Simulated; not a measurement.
MgSe: band structure with BLYP

Crystal: MgSe.

```
Mg Se
1.0
     3.05410    0.00000    0.00000
     0.00000    3.11211    0.00000
     0.00000    0.00000    4.87711
Mg Se
1 1
Cartesian
  0.0000 0.0000 0.0000
  0.0000 1.5561 2.4386
```

The cell was built by a generator and needn't be a form met in nature.

```yaml
Program: an electronic-structure code
Task: band structure
Functional: BLYP
Potentials_or_basis: built-in PAW
Cutoff: "420 eV (not typed: the program's choice for these potentials)"
k_mesh: 9 × 9 × 6
Occupations: fermi-dirac, width 0.05 eV
Spin: no spin polarisation
Path: "[[\"G\", \"X\", \"S\", \"Y\", \"G\", \"Z\", \"U\", \"R\", \"T\", \"Z\"], [\"Y\", \"T\"], [\"U\", \"X\"], [\"S\", \"R\"]]"
Points_for_each_segment_of_the_path: 14
```

- Pressure: 2.7 GPa
- Band gap on the k mesh: none (metal or under the smearing width)

Stress tensor (GPa, compression positive):
```
 5.00  0.00  0.00
 0.00  7.62  0.00
 0.00  0.00 -4.38
```

Levels at the corners of the path, in eV from the Fermi level:
| point | band 11 | band 12 | band 13 | band 14 | band 15 | band 16 |
| --- | --- | --- | --- | --- | --- | --- |
| Γ | -4.72 | -3.47 | 0.25 | 0.79 | 5.94 | 7.35 |
| X | -5.48 | -3.27 | 0.33 | 0.78 | 1.21 | 3.77 |
| S | -4.35 | -3.96 | -1.94 | 1.24 | 2.88 | 4.93 |
| Y | -5.93 | -3.13 | 0.09 | 0.94 | 1.69 | 2.54 |
| Γ | -4.72 | -3.47 | 0.25 | 0.79 | 5.94 | 7.35 |
| Z | -6.83 | 0.31 | 0.85 | 1.13 | 3.82 | 7.61 |
| U | -5.17 | -4.60 | -1.05 | 1.23 | 4.56 | 6.63 |
| R | -4.16 | -3.81 | -2.81 | 2.14 | 2.59 | 2.97 |
| T | -5.55 | -4.41 | -1.45 | 1.74 | 3.94 | 7.49 |
| Z | -6.83 | 0.31 | 0.85 | 1.13 | 3.82 | 7.61 |
| Y | -5.93 | -3.13 | 0.09 | 0.94 | 1.69 | 2.54 |
| T | -5.55 | -4.41 | -1.45 | 1.74 | 3.94 | 7.49 |
| U | -5.17 | -4.60 | -1.05 | 1.23 | 4.56 | 6.63 |
| X | -5.48 | -3.27 | 0.33 | 0.78 | 1.21 | 3.77 |
| S | -4.35 | -3.96 | -1.94 | 1.24 | 2.88 | 4.93 |
| R | -4.16 | -3.81 | -2.81 | 2.14 | 2.59 | 2.97 |

Wall time 5 s on 2 threads of Arm Neoverse V1, with other jobs on the host, peak memory 0.37 GiB.

Caveat: the PAW data sets come from PBE, with cores solved anew for the run's functional, which leaves a small shift of forces and pressure.
